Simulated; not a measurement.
# Lattice dynamics of TiO2 monolayer (2H)

Aim: the phonons of TiO2 monolayer (2H) at a cell relaxed beforehand at this level. After the zone centre comes a 6×6×1 q mesh on a 12×12×1 k mesh.

Main program and level: unnamed code; DFT PBE, scalar-relativistic, plane waves, PAW.

## 1. The starting structure

The cell holds 3 atoms: 1 Ti and 2 O. Its edges and angles: a = 2.882 Å, b = 2.882 Å, c = 28.700 Å, α = 90.0°, β = 90.0°, γ = 120.0°. Vacuum lies along c.

## 2. Linear response at the zone centre

The cell comes from relaxations at this level that are not shown. The zone centre comes first: it holds the modes that light can see, as far as symmetry allows. The response to a homogeneous field gives the Born charges and the dielectric tensor, and its change with displacement the Raman tensors.

input.yaml reads:

```yaml
crystal:
  lattice:
    - [2.8820051933, 0.0, 0.0]
    - [-1.4410025967, 2.4958897113, 0.0]
    - [0.0, 0.0, 28.7]
  atoms:
    - { symbol: Ti, position: [0.3333333333, 0.6666666667, 0.3484320557] }
    - { symbol: O, position: [0.6666666667, 0.3333333333, 0.3876845417] }
    - { symbol: O, position: [0.6666666667, 0.3333333333, 0.3091795698] }
  periodic: [true, true, false]
kpoints:
  mp_grid: { grid: [12, 12, 1] }
hamiltonian:
  xc: pbe
scf:
  occupations: { method: fixed }
output:
  eigenvalues: true
phonons:
  method: dfpt
  dielectric: true
  raman: true
```

The run is started by

```
dft run input.yaml --threads 8 --pin off --max-ram 14336MiB --backend cpu --events-out ev --progress --plain --runs-dir out
```

Numbers of over 12 decimals in the logs are rounded to 6 here.

Output:

```text
Warning: phonons.dielectric: true without phonons.rigid_motions: the static dielectric tensor ε⁰ will be withheld (ε∞, Z* and the rows of modes are given); for a crystal or a slab, whose only rigid motions are the translations, set phonons.rigid_motions: translations
Warning: crystal.symmetry: narrowed to the stabiliser of the run's FFT grids — unitary ops 12 → 6. A phonons.method: dfpt run fills in the rows of the dynamical matrix that it does not solve by its symmetry operations, which is exact only for operations that map its FFT grids onto themselves: filled in by any other, the frequencies could depend on the order in which like atoms are typed, or, by more than the grids' own error, on where the crystal sits among the grids' points. Excluded: 6 operations. The run can therefore solve more perturbations, solve them on more k-points, or both, and cost more. [rest of the remark cut]
Engine: dft, aarch64-unknown-linux-gnu
Pseudopotentials: kind: paw
Pseudopotential: Ti, paw, valence charge 12, recommended cutoff 420 eV (normal), Ti.paw
Pseudopotential: O, paw, valence charge 6, recommended cutoff 420 eV (normal), O.paw
Functional definition: PBE
  parameter kappa = 0.804
  parameter beta = 0.066725
  exchange = pbe_x(kappa = kappa, mu = beta*pi^2/3)
  correlation = pbe_c(beta = beta)
Crystal: 3 atoms, lattice volume = 206.444 Å³
Basis set: ecut = 420 eV, 4055 PW (Γ), exchange–correlation on 40×40×384 points (8 copies of the dense FFT grid, shifted against one another)
Bands: 16, of which v1, the nominal top of the filled ones, is band 12 counted from 1 (11 counted from 0)
Symmetry: 12 space group operations
k-points: 43 of 144 (irreducible under 2 space group operations, time reversal used)
Non-local potential: Ti, projectors of the file, l = 0: 3, l = 1: 2, l = 2: 3, l = 3: 1
Non-local potential: O, projectors of the file, l = 0: 2, l = 1: 2, l = 2: 1
PAW form: soft (Blöchl's): semilocal exchange-correlation on the pseudo side does not see the compensation charge
PAW one-centre angular grid: Ti, 590 points (default); XC on 64 Gauss nodes
PAW one-centre angular grid: O, 110 points (default); XC on 64 Gauss nodes
Initial density: superposition of atomic densities (neutral atoms: chi_scale 0, normalization atom), corrected by the library's trained network
Initial wavefunctions: pseudopotential atomic-orbital guess
Functional: x = pbe(κ = 0.804, μ = 0.219515), c = pbe(β = 0.066725)
SCF iter   1: F=—  HF=-3636.968455 eV  |F-HF|=—  |Δ(HF+E_count)|=         —  Δρ=6.01e-3  dr2=4.41e-2  ethr=1.77e-3  ⟨swp⟩=6.9  Hψ=4314  notcnv=0  defer=60
preconditioner: auto → none  [insulator: Δε(μ)=1.337 eV  Ē_g=9.703 eV  n_scr=16 (ndim 8)  ℏωp=10.3 eV  f_vac=0.819  ε∞_Penn≈2.1]
SCF iter   2: F=—  HF=-3636.965914 eV  |F-HF|=—  |Δ(HF+E_count)|=   2.54e-3  Δρ=5.59e-3  dr2=6.52e-2  ethr=1.84e-4  ⟨swp⟩=3.8  Hψ=1902  notcnv=0  defer=83
SCF iter   3: F=—  HF=-3636.962147 eV  |F-HF|=—  |Δ(HF+E_count)|=   3.77e-3  Δρ=4.03e-3  dr2=3.87e-2  ethr=1.84e-4  ⟨swp⟩=3.5  Hψ=1337  notcnv=0  defer=83
SCF iter   4: F=—  HF=-3636.957040 eV  |F-HF|=—  |Δ(HF+E_count)|=   5.11e-3  Δρ=1.63e-3  dr2=6.19e-3  ethr=1.61e-4  ⟨swp⟩=2.4  Hψ=996  notcnv=0  defer=82
SCF iter   5: F=—  HF=-3636.956580 eV  |F-HF|=—  |Δ(HF+E_count)|=   4.60e-4  Δρ=2.15e-4  dr2=3.62e-5  ethr=2.58e-5  ⟨swp⟩=2.9  Hψ=1214  notcnv=0  defer=86
SCF iter   6: F=—  HF=-3636.956655 eV  |F-HF|=—  |Δ(HF+E_count)|=   7.44e-5  Δρ=2.45e-4  dr2=1.02e-4  ethr=1.51e-7  ⟨swp⟩=3.9  Hψ=1801  notcnv=0  defer=86
SCF iter   7: F=—  HF=-3636.956637 eV  |F-HF|=—  |Δ(HF+E_count)|=   1.80e-5  Δρ=1.08e-4  dr2=2.08e-5  ethr=1.51e-7  ⟨swp⟩=2.9  Hψ=1168  notcnv=0  defer=83
SCF iter   8: F=—  HF=-3636.956636 eV  |F-HF|=—  |Δ(HF+E_count)|=   1.01e-6  Δρ=1.10e-5  dr2=1.82e-7  ethr=8.66e-8  ⟨swp⟩=3.1  Hψ=1198  notcnv=0  defer=77
SCF iter   9: F=—  HF=-3636.956710 eV  |F-HF|=—  |Δ(HF+E_count)|=   7.39e-5  Δρ=2.20e-6  dr2=4.91e-9  ethr=7.58e-10  ⟨swp⟩=3.5  Hψ=1554  notcnv=0  defer=71
SCF iter  10: F=—  HF=-3636.956710 eV  |F-HF|=—  |Δ(HF+E_count)|=   1.21e-9  Δρ=6.70e-7  dr2=3.86e-10  ethr=2.04e-11  ⟨swp⟩=3.4  Hψ=1494  notcnv=0  defer=69
SCF iter  11: F=-3636.956710 eV  HF=-3636.956710 eV  |F-HF|=3.14e-11  |Δ(HF+E_count)|=  1.89e-10  Δρ=1.09e-7  dr2=9.76e-12  ethr=1.00e-12  ⟨swp⟩=17.0  Hψ=6423  notcnv=0
SCF 1 converged in 11 iterations: F = -3636.956710 eV  dr2 = 9.76e-12
  greatest PAW one-centre occupation: 0.999 electrons in one spin orbital (limit 2), on the Ti atom at site 0 (counted from 0), in its partial waves of l = 0
DFPT response loops at Γ: preconditioner auto → none (the input reference at scf.mixing.eps_inf says where Resta's filter doesn't serve); β = 0.50; Broyden in place of MSR1
── the response to a field inside a basis, on 12×12×1 k-points: an SCF that follows is theirs, and a resumed run solves both again ──
Bands: 13, of which v1, the nominal top of the filled ones, is band 12 counted from 1 (11 counted from 0)
k-points: 42 of 144 (irreducible under 2 space group operations, time reversal used)
Initial density: handed on by an earlier stage of this run
Initial wavefunctions: pseudopotential atomic-orbital guess (no wavefunctions were taken with the density)
Eigensolver: Dense (42 Hₖ)
SCF iter   1: F=—  HF=-3636.956488 eV  |F-HF|=—  |Δ(HF+E_count)|=         —  Δρ=1.88e-4  dr2=1.42e-5  ethr=1.00e-1
preconditioner: auto → none  [insulator: Δε(μ)=1.220 eV  Ē_g=7.711 eV  n_scr=16 (ndim 8)  ℏωp=10.3 eV  f_vac=0.815  ε∞_Penn≈2.8]
SCF iter   2: F=—  HF=-3636.956492 eV  |F-HF|=—  |Δ(HF+E_count)|=   4.41e-6  Δρ=1.12e-4  dr2=2.27e-5  ethr=5.91e-8
SCF iter   3: F=—  HF=-3636.956497 eV  |F-HF|=—  |Δ(HF+E_count)|=   5.16e-6  Δρ=1.40e-4  dr2=4.37e-5  ethr=5.91e-8
SCF iter   4: F=—  HF=-3636.956491 eV  |F-HF|=—  |Δ(HF+E_count)|=   5.94e-6  Δρ=1.43e-5  dr2=1.64e-7  ethr=5.91e-8
SCF iter   5: F=—  HF=-3636.956491 eV  |F-HF|=—  |Δ(HF+E_count)|=   7.58e-8  Δρ=3.14e-6  dr2=5.70e-9  ethr=6.83e-10
SCF iter   6: F=-3636.956491 eV  HF=-3636.956491 eV  |F-HF|=3.82e-11  |Δ(HF+E_count)|=   4.89e-9  Δρ=1.66e-7  dr2=1.92e-11  ethr=2.37e-11
SCF 1 converged in 6 iterations: F = -3636.956491 eV  dr2 = 1.92e-11
DFPT response loops at Γ: mixed as the last ones told, above
DFPT response loops at Γ: mixed as the last ones told, above
DFPT response loops at Γ: mixed as the last ones told, above
SCF converged after 11 iterations
Free energy (F): -3636.956710 eV
Harris-Foulkes:  -3636.956710 eV  (|F-HF|=3.14e-11)
Internal energy: -3636.956710 eV  (E = F + TS)
E sigma→0 (E₀):  -3636.956710 eV
Fermi energy:    -8.542224 eV
--- Per-component energies (eV) ---
  E_band       = -612.657360
  E_kinetic    = 621.700557
  E_local      = -45814.778684  (includes V_loc(G=0)·N_el)
  E_nonlocal   = 99.745942
  E_hartree    = 22515.055178
  E_xc         = -245.739172
  E_vxc        = -311.135426  (∫ρ·V_xc dr)
  E_paw        = -1361.026082  (= ΣΔE_a)
  E_vpaw       = -238.305125  (= ΣTr[D̂ρ^β])
  E_aug_tail   = 0.004991  (compensation charges beyond the density's cutoff)
  E_ewald      = 20548.080560
  E_smearing   = -0.000000  (= −TS)
  E_closure    = 0.000000  (closes the sum)
  Σ components = -3636.956710   (vs F -3636.956710, Δ=0.00e0)
--- Band table (eV; the first three rows and the last of 43) ---
  k-point 0: bands = [... 8 lower, -11.4358, -10.1053, -10.1053, -8.7734, -5.3960, -4.3285, -4.3285, -4.2901]
  k-point 1: bands = [... 8 lower, -11.3505, -10.2772, -10.2103, -8.6855, -5.6234, -4.3864, -4.3227, -4.2089]
  k-point 2: bands = [... 8 lower, -11.1147, -10.6560, -10.4762, -8.5793, -6.1480, -4.4184, -4.4054, -4.0800]
  k-point 42: bands = [... 8 lower, -11.5373, -10.7644, -10.5245, -8.7512, -7.3252, -5.0028, -3.9187, -3.8465]
--- Phonons (Γ-DFPT): 6 representative perturbations + reference, on 43 of 144 k-points (Σ response iterations 32) ---
  ASR residual: 1.398e-4 → 0.000e0 eV/Å²; symmetrization residual: 1.027e-5 eV/Å²
  The last average, over the group as it would stand without the narrowing to the FFT grids, took up to 2.007e-6 eV/Å² of the zone centre's force constants
  ASR residual per site (eV/Å²): 6.40e-5 1.40e-4 5.82e-5
  Γ frequencies (cm⁻¹): -300.59 -300.59 0.00 0.00 0.00 404.46 404.46 602.86 717.76
  ε∞ (high-frequency dielectric tensor):
        1.972179     0.000000     0.000000
        0.000000     1.972179     0.000000
        0.000000     0.000000     1.117587
  α∞ (the layer's polarisability for a field applied outside it; Å, Gaussian; ε∞ is over the cell's 28.700 Å):
        2.220334     0.000000     0.000000
        0.000000     2.220334     0.000000
        0.000000     0.000000     0.268554
  ε⁰ (static dielectric tensor): not given — the deck does not say what the cell's rigid motions are, and on a molecule in a box or a wire the rigid rotations would enter the sum over the modes at Γ. For a crystal or a slab, whose only rigid motions are the translations, set phonons.rigid_motions: translations.
  Born effective charges Z* (e; rows j = field, columns β = displacement):
    site 0:
         4.91239    0.00000   -0.00000
         0.00000    4.91239   -0.00000
         0.00000    0.00000    0.62712
    site 1:
        -2.45619   -0.00000    0.00000
        -0.00000   -2.45619   -0.00000
         0.00000   -0.00000   -0.31356
    site 2:
        -2.45619   -0.00000   -0.00000
        -0.00000   -2.45619    0.00000
         0.00000    0.00000   -0.31356
  Z* charge neutrality: 2.539e-5 e pre-enforcement
  k-mesh period / interband length: 28.7 Å / 0.92 Å = 31.21 at k = (0.0000, 0.0000, 0.0000), direct gap 3.377 eV — 14 or more, which is no proof of convergence; an axis of the mesh has one division: compare the results on two meshes, or along an axis of vacuum in a longer cell
  Raman tensors (in the event stream and the table raman_tensors.tsv): an entry may err by 6.6e-2 Å², one of the second-order susceptibility by 9.4e-2 pm/V (basis, points and sum rule); their sum over the sites missed zero by 8.539e-5 Å² ahead of its enforcement
  optical modes at Γ without the LO–TO term, one row a degenerate level:
      ω (cm⁻¹)  modes    IR ((D/Å)²/amu)  static Raman (Å⁴/amu)  depolarisation
       -300.59      2             0.0000                14.2910           0.750
        404.46      2            58.0598               153.7912           0.750
        602.86      1             0.4731                 0.0000               —
        717.76      1             0.0000               257.0220           0.111
```

Run time: 83 s. Hardware: 8 threads of Arm Neoverse V1, shared host; peak memory 2.2 GiB.

In the SCF lines HF is the Harris–Foulkes energy and dr2 the Hartree energy of the density residual, in eV; the loop may stop once dr2 is under the threshold and the program's other checks hold. Hψ counts applications of the Hamiltonian.

This step gave:

```
gap on the k-mesh                                       : 1.217 eV
sum-rule residual before enforcement                    : 1.40e-4 eV/Å²
miss of the charge sum rule                             : 2.54e-5 e
point group                                             : -6m2
area per atom                                           : 2.398 Å²
highest optical mode at the zone centre (no LO-TO term) : 717.8 cm⁻¹
lowest optical zone-centre mode                         : -300.6 cm⁻¹
largest Born charge (third of the trace)                : 3.484 e
```

Without the LO-TO term. Patterns of degenerate modes are one choice out of their space. The modes at Γ (shares of kinetic energy by element, %) (negative means imaginary):

| mode | frequency (cm⁻¹) | symmetry | Ti % | O % |
| --- | --- | --- | --- | --- |
| 1 | -300.6 | E'' | 0 | 100 |
| 2 | -300.6 | E'' | 0 | 100 |
| 3 | 0.0 | acoustic | 60 | 40 |
| 4 | 0.0 | acoustic | 60 | 40 |
| 5 | 0.0 | acoustic | 60 | 40 |
| 6 | 404.5 | E' | 40 | 60 |
| 7 | 404.5 | E' | 40 | 60 |
| 8 | 602.9 | A2'' | 40 | 60 |
| 9 | 717.8 | A1' | 0 | 100 |

Displacements in mode 2 (-300.6 cm⁻¹), the largest set to 1:
```
Ti1  0.00  0.00  0.00
O2  -0.30  1.00  0.00
O3   0.30 -1.00  0.00
```

Displacements in mode 9 (717.8 cm⁻¹), the largest set to 1:
```
Ti1  0.00  0.00  0.00
O2   0.00  0.00  1.00
O3   0.00  0.00 -1.00
```

High-frequency dielectric tensor, averaged over the cell of height 28.7 Å or as lengthened by the program, vacuum included. Tensor:

|  | x | y | z |
| --- | --- | --- | --- |
| x | 1.972 | 0 | 0 |
| y | 0 | 1.972 | 0 |
| z | 0 | 0 | 1.118 |

Born charge (rows field, columns displacement) (e), principal values of the symmetric part by kind of site:

| atom | atoms with these values | low | middle | high | mean |
| --- | --- | --- | --- | --- | --- |
| Ti1 | 1 | 0.63 | 4.91 | 4.91 | 3.48 |
| O2 | 2 | -2.46 | -2.46 | -0.31 | -1.74 |

In full for Ti1:

```
4.91 0.00 0.00
0.00 4.91 0.00
0.00 0.00 0.63
```

Transverse modes; imaginary modes are left out. Lines of the infrared spectrum (strongest = 100):

| position (cm⁻¹) | label | relative intensity |
| --- | --- | --- |
| 404 | E' | 100 |
| 603 | A2'' | 0.8 |
| 718 | A1' | 0.0 |

Activity x (w_L - w)^4 (n + 1)/w, 532 nm, 300 K; imaginary modes are left out; the tensors are static ones, while 532 nm light lies above the computed direct gap, where resonance would change the heights. Lines of the Raman spectrum (strongest = 100):

| position (cm⁻¹) | label | relative intensity |
| --- | --- | --- |
| 404 | E' | 100 |
| 603 | A2'' | 0.0 |
| 718 | A1' | 78 |

Before it was imposed, the acoustic sum rule was missed by 1.4e-4 eV/Å² and the charge sum rule by 2.5e-5 e. Small misses are needed for a sound result but don't prove that mesh and cutoff are converged. The lowest optical mode is imaginary, 300.6i cm⁻¹, so the energy falls along it.

(Continued in part 2 of 2.)

[Logs are printed without paths, hosts, clocks, repeated set-up lines and the standing remarks that a program may print on its own settings, such as how far it seeks lower states.]

[Hosts, paths, dates, database ids (printed as entryN), source tags and the programs' standing remarks are cut or masked in the printed files.]
